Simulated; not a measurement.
Competing defect configurations in cubic perovskite CaTiO3, charge 0

Calculated with an electronic-structure code (density functional theory, PAW, plane waves); no spin–orbit coupling unless a column names it. Supercell Ca8In2Ti6O24, charge 0, a = 7.683 Å, b = 7.683 Å, c = 7.683 Å, α = 90.00°, β = 90.00°, γ = 90.00°, the single k point (¼, ¼, ¼) without its symmetry partners. All starts hold the same atoms, so total energies compare directly. Each was relaxed with PBEsol in a fixed cell; other functionals are single points on PBEsol atoms.

Starts (places in fractions of the cell):
- start 1: In started on a Ti site and In started on a Ti site, 6.65 Å apart on the ideal sites at (0.250, 0.250, 0.250; 0.750, 0.750, 0.750)
- start 2: In started on a Ti site and In started on a Ti site, 5.43 Å apart on the ideal sites at (0.250, 0.250, 0.250; 0.250, 0.750, 0.750)
- start 3: In started on a Ti site and In started on a Ti site, 3.84 Å apart on the ideal sites at (0.250, 0.250, 0.250; 0.250, 0.250, 0.750)

Task: Which start is likely to end lowest, and by about how much?

Result: PBEsol: start 2, by 0.08 eV over the next; r²SCAN: start 2, by 0.12 eV over the next.

| start | PBEsol energy above the lowest (eV) | r²SCAN energy above the lowest (eV) | moment (μB; PBEsol, r²SCAN) | nearest atoms at the end (Å) |
| --- | --- | --- | --- | --- |
| start 1 | 0.15 | 0.21 | 2.0; 2.0 | O 2.09, O 2.10, O 2.10, O 2.10 |
| start 2 | 0.00 | 0.00 | 2.0; 2.0 | O 2.09, O 2.09, O 2.11, O 2.12 |
| start 3 | 0.08 | 0.12 | 2.0; 2.0 | O 2.05, O 2.06, O 2.11, O 2.11 |

The functionals agree on the lowest. By r²SCAN the Boltzmann weight of the second against the lowest is about 0.2 at 1000 K, before site counts and vibrations. In start 3 the two lie half a cell apart, so each meets a partner on both sides. By r²SCAN, against the pair started farthest apart (start 1), the nearest (start 3) lies 0.08 eV lower, and the lowest (start 2) binds by 0.21 eV; the far pair isn't yet free of its partner and images.

Nearest atoms count from the first placed atom, else from the first vacant site. Each end is a point of small forces, not tested as a minimum, and a lower structure may exist that no start reached. The ideal cubic host may itself distort, and open points of one kind can be equal by symmetry.

Wall-clock times with 40 atoms in the input: r2SCAN single point (3 runs), 5 to 41 s each on 7 to 8 threads, plus one NVIDIA GB200 GPU for one of the runs; PBEsol relaxation (3 runs), 2 to 2.9 min each on 7 threads. They ran on 7 to 8 threads of Arm Neoverse V2, plus one NVIDIA GB200 GPU for one of the runs. Launch command of the longest: `dft run in.yaml --threads 7 --pin off --max-ram 13300MiB --runs-dir r --events-out ev --progress --plain`. Each time covers all that its run computed. The machines were shared, so the times are rough. The program was a development build.
